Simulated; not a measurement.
Equation of state of scandium, simple cubic

Computed with an electronic-structure code, DFT, RPBE, plane waves (420 eV) with PAW, scalar-relativistic. The PAW files were generated under PBE, with cores re-solved for the functional.

The cell is scaled uniformly from the relaxed one, with fractional coordinates and shape fixed. Energies are extrapolated to zero smearing, pressures are those at the given smearing. Magnetic state: spin not included.

| V (Å³/atom) | E − E₀ (meV/atom) | P (GPa) |
| --- | --- | --- |
| 24.289 | 43.6 | 5.00 |
| 25.393 | 17.5 | 3.04 |
| 26.497 | 3.6 | 1.38 |
| 27.602 | 0.1 | -0.03 |
| 28.706 | 5.5 | -1.24 |
| 29.810 | 18.6 | -2.27 |
| 30.914 | 38.2 | -3.15 |

Q: Fit a third-order Birch-Murnaghan equation.

A: V₀ = 27.46 Å³/atom, B₀ = 33 GPa, B₀′ = 2.8.

Time and hardware: 7 timed runs behind this (RPBE equation of state) took 0.54 to 1.1 s of wall time each (median 0.66 s), on 2 threads (processor not recorded). The program was a development build.
